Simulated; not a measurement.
## Guessed and relaxed cells of CaRu2O5

A trial structure of CaRu2O5 was built thus: random cell by space group and Wyckoff sites (P4/mmm, No. 123). Its size is a rough estimate.

POSCAR.start

```
Ca Ru O
1.0
     4.59475    0.00000    0.00000
     0.00000    4.59475    0.00000
     0.00000    0.00000    4.49317
Ca Ru O
1 2 5
Direct
  0.50000 0.50000 0.50000
  0.50000 0.00000 0.00000
  0.00000 0.50000 0.00000
  0.50000 0.50000 0.00000
  0.00000 0.50000 0.63349
  0.50000 0.00000 0.36651
  0.00000 0.50000 0.36651
  0.50000 0.00000 0.63349
```

Level of theory: DFT PBE, scalar-relativistic, plane waves, PAW. Cutoff 420 eV, Gaussian smearing, Γ-centred meshes. Cell and atoms relax first on a coarse mesh, the cell is then made exact in the group found at 0.06 to 0.08 Å, and last on a converged mesh; the steps can't lower the symmetry of their start. Collinear spin, starting moments Ru 1.0 (×2) μB.

POSCAR.end

```
Ca Ru O
1.0
     4.10574    0.00000    0.00000
     0.00000    4.10574    0.00000
     0.00000    0.00000    6.43094
Ca Ru O
1 2 5
Direct
  0.50000 0.50000 0.50000
  0.50000 0.00000 0.00000
  0.00000 0.50000 0.00000
  0.50000 0.50000 0.00000
  0.00000 0.50000 0.72219
  0.50000 0.00000 0.27781
  0.00000 0.50000 0.27781
  0.50000 0.00000 0.72219
```

The symmetry stays P4/mmm (No. 123). The volume per atom grows by 14.3 %, from 11.9 to 13.6 Å³. The shortest distance goes from 1.20 Å (O–O) to 1.79 Å (Ru–O). The ratio c/a of the conventional cell changes by a factor of 1.60.

```
Volume per atom                          : 13.55 Å³
Density                                  : 4.94 g/cm³
Energy over the elements                 : −1.17 eV/atom
Gap on the 8×8×6 mesh of the 8-atom cell : 0 eV (a metal)
Net moment per atom                      : 0.20 μB
Moment by site                           : Ru 0.4 (×2) μB
```

The zero of energy is the elements' standard structures at the same level (O₂ as a molecule); no fitted shifts are applied. Whether it is stable depends on the other phases of the system, which aren't compared here.

The last run used collinear spin and Gaussian smearing of 0.10 eV. Another magnetic order may lie lower. A later test with randomly moved atoms came back to the same energy, though modes that don't fit the test's cell weren't probed. Site moments count only spheres around the atoms; the net moment includes the space between them.

Of two of the runs behind this (PBE cell relaxation; inputs of 8 atoms), the shorter needed 71 s of wall time and the longer 3.6 min, on one thread of Intel Xeon Platinum 8488C (Sapphire Rapids). Launch command: `dft run input.yaml --threads 1 --pin off --max-ram 2560MiB --backend cpu --events-out ev --progress --plain --runs-dir out`. The hosts were shared, and the program was a development build.
